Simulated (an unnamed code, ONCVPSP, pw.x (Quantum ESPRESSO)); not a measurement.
# aluminium: does the ONCV potential hold in the solid?

ONCVPSP 4.0.1.1 (patched build) input, shortened (lines: element, Z, core and valence counts, functional; n l f; lmax; l rc ep ncon nbas qcut; lloc lpopt rc5 dvloc0; l nproj debl; icmod fcfact rcfact), PBE, scalar-relativistic:

```
  Al 13.00    3    2        4      upf
    1    0    2.00
    2    0    2.00
    2    1    6.00
    3    0    2.00
    3    1    1.00
    2
    0    2.10    0.00    3    6    2.70
    1    2.20    0.00    4    8    3.40
    2    2.15    0.08    5    8    3.70
    4    3    1.75    0.00
    0    2    0.80
    1    2    3.90
    2    2    1.50
    0    0.00    0.00
```

Atomic tests: cutoffs needed: 7.6 Ha and 20 Ha (the cutoffs (Ha) at which the residual kinetic energy of the hardest occupied pseudo-wave falls to 1 and 0.1 mHa per electron) The cutoffs count occupied waves only; projector 2 of the d channel, the hardest unoccupied one, needs 20 Ha at the loose tolerance.; ghost test: no bound ghost flagged; no localised positive-energy state flagged; largest excitation error: +11 meV (all-electron minus pseudo) for 3s1 3p0, out of 4 test configurations.

Crystal test: bcc Al in pw.x 7.5, no spin, 14³ k-points, Fermi–Dirac smearing 0.01 Ry, cutoffs 50/200 Ry. The reference is all-electron LAPW (unnamed code) with the same functional, mesh and smearing; V0 and B0 come from Birch–Murnaghan fits to the pressures at five volumes. Errors are pseudo minus all-electron; Δ is the rms difference of the E(V) curves that follow from these fits, minima aligned, over ±6 % about the mean V0. Mesh and smearing are coarse, so the numbers serve the comparison and aren't converged zero-temperature values; the lattice is a test structure that the element need not adopt.

All-electron: a0 = 3.237 Å (V0 = 16.96 Å³/atom), B0 = 68.4 GPa.

Task: How far does the potential miss the all-electron equation of state?

Result: mean pressure error (GPa): +0.70; a0 (Å): 3.248; a0 error (%): +0.34; B0 error (%): -2.4; Δ (meV/atom): 2.6.

| V (Å³/atom) | P all-electron (GPa) | P pseudo (GPa) |
| --- | --- | --- |
| 16.098 | 4.02 | 4.79 |
| 16.521 | 1.91 | 2.65 |
| 16.945 | 0.07 | 0.78 |
| 17.369 | -1.53 | -0.87 |
| 17.792 | -2.94 | -2.31 |

Task: At the middle volume, how do free energy and pressure move when the wave cutoff is lowered (ecutrho kept at four times it)?

Result:

```csv
cutoff (Ry),shift of F (meV/atom),shift of P (GPa)
22,+23.5,+0.02
30,+19.5,-0.21
40,+3.1,-0.24
```

The run at the middle volume (104 k-points, 5 iterations) took about 9 s on one core of a shared host (Neoverse-N1, 64 threads, 124 GiB, load 61).
